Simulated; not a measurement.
input.yaml

```yaml
crystal:
  lattice:
    - [0.0, 1.9474302061, 1.9474302061]
    - [1.9474302061, 0.0, 1.9474302061]
    - [1.9474302061, 1.9474302061, 0.0]
  atoms:
    - { symbol: Pt, position: [0.0, 0.0, 0.0] }
hamiltonian:
  xc: lda
  pseudopotentials:
    kind: paw
    paw:
      Pt: "pseudopotentials/Pt.paw"
basis:
  ecutwfc: 420
  fft_grid_basis: typed
kpoints:
  mp_grid: { grid: [14, 14, 14], shift: [0, 0, 0] }
magnetization:
  spin_polarized: false
scf:
  occupations: { method: fermi_dirac, width: 0.03 }
  lower_state_search: "off"
output:
  stress: true
```

Output

```
Warning: the record states the generating functional pbe (its physics header spells it `PBE`), which answers neither for hamiltonian.xc's functional nor for the lda family's — results may be inconsistent (PPs are generated against a specific XC)
Engine: dft, aarch64-unknown-linux-gnu
Pseudopotentials: kind: paw
Pseudopotential: Pt, paw, valence charge 18, recommended cutoff 420 eV (normal) 
Functional definition: SPW92
  exchange = slater_x
  correlation = pw_c
Crystal: 1 atoms, lattice volume = 14.771 Å³
Basis set: ecut = 420 eV, 283 PW (Γ)
Bands: 13, of which v1, the nominal top of the filled ones, is band 9 counted from 1 (8 counted from 0)
Symmetry: 48 space group operations
Space group: Fm-3m (ITA 225), of the structure as read, at distance tolerance 2.5e-5 Å
k-points: 104 of 2744
Non-local potential: Pt, projectors of the file, l = 0: 3, l = 1: 2, l = 2: 2, l = 3: 1
PAW form: soft (Blöchl's): semilocal exchange-correlation on the pseudo side does not see the compensation charge
PAW frozen core: Pt, regenerated for the run's functional, and the local potential with it (the file was generated under x = pbe(κ = 0.804, μ = 0.2195149727645171), c = pbe(β = 0.06672455060314922))
PAW one-centre angular grid: Pt, 590 points (default); XC on 64 Gauss nodes
Initial density: superposition of atomic densities (neutral atoms: chi_scale 0, normalization atom), corrected by the library's trained network
Initial wavefunctions: pseudopotential atomic-orbital guess
Functional: x = slater, c = lda
SCF iter   1: F=—  HF=-12244.999123 eV  |F-HF|=—  |Δ(HF+E_count)|=         —  Δρ=6.83e-3  dr2=2.74e-3  ethr=1.77e-3  ⟨swp⟩=5.6  Hψ=7539  notcnv=0
SCF iter   2: F=—  HF=-12244.998315 eV  |F-HF|=—  |Δ(HF+E_count)|=   8.09e-4  Δρ=3.46e-3  dr2=5.77e-4  ethr=1.52e-5  ⟨swp⟩=1.6  Hψ=2437  notcnv=0
SCF iter   3: F=—  HF=-12244.998188 eV  |F-HF|=—  |Δ(HF+E_count)|=   1.27e-4  Δρ=2.60e-4  dr2=1.77e-6  ethr=3.21e-6  ⟨swp⟩=2.4  Hψ=1803  notcnv=0
SCF iter   4: F=—  HF=-12244.998191 eV  |F-HF|=—  |Δ(HF+E_count)|=   2.53e-6  Δρ=3.28e-5  dr2=4.61e-8  ethr=9.82e-9  ⟨swp⟩=2.3  Hψ=2203  notcnv=0
iter 5 did not close the SCF: its close was put off for the readings that it lacked (scf_convergence_deferred on its scf_iter line)
SCF iter   5: F=-12244.998191 eV  HF=-12244.998191 eV  |F-HF|=3.51e-10  |Δ(HF+E_count)|=   1.21e-7  Δρ=3.81e-6  dr2=6.52e-10  ethr=2.56e-10  ⟨swp⟩=2.6  Hψ=2119  notcnv=0
SCF iter   6: F=-12244.998191 eV  HF=-12244.998191 eV  |F-HF|=6.18e-11  |Δ(HF+E_count)|=  2.38e-10  Δρ=8.62e-7  dr2=8.38e-11  ethr=3.62e-12  ⟨swp⟩=1.0  Hψ=4064  notcnv=0
SCF 1 converged in 6 iterations: F = -12244.998191 eV  dr2 = 8.38e-11
SCF converged after 6 iterations
Free energy (F): -12244.998191 eV
Harris-Foulkes:  -12244.998191 eV  (|F-HF|=6.18e-11)
Internal energy: -12244.993564 eV  (E = F + TS)
E sigma→0 (E₀):  -12244.995877 eV
Entropy (-TS):   -0.004627 eV (-4.627 meV/atom)
Fermi energy:    23.674935 eV
--- Per-component energies (eV) ---
  E_band       = -125.550001
  E_kinetic    = 639.273777
  E_local      = -1440.631672  (includes V_loc(G=0)·N_el)
  E_nonlocal   = 206.849526
  E_hartree    = 533.612245
  E_xc         = -260.889987
  E_vxc        = -303.393009  (∫ρ·V_xc dr)
  E_paw        = -9177.667315  (= ΣΔE_a)
  E_vpaw       = -294.873691  (= ΣTr[D̂ρ^β])
  E_aug_tail   = 0.000161  (compensation charges beyond the density's cutoff)
  E_ewald      = -2746.004168
  E_core_change = 0.463869  (= ΣΔE_core)
  E_smearing   = -0.004627  (= −TS)
  E_closure    = 0.000000  (closes the sum)
  Σ components = -12244.998191   (vs F -12244.998191, Δ=0.00e0)
--- Stress (GPa, compression-positive) ---
       -0.417439       0.000000       0.000000
        0.000000      -0.417439       0.000000
        0.000000       0.000000      -0.417439
  P = ⅓ Tr σ = -0.4174 GPa (-4.174 kbar)
```

Launched by

```sh
dft run input.yaml --threads 2 --pin off --max-ram 5120MiB --backend cpu --events-out ev --progress --plain --runs-dir out
```

On 2 threads of Arm Neoverse V2 (shared host) this took about 0.63 s of wall time and 1.1 s of CPU time, with 0.26 GiB at the peak.
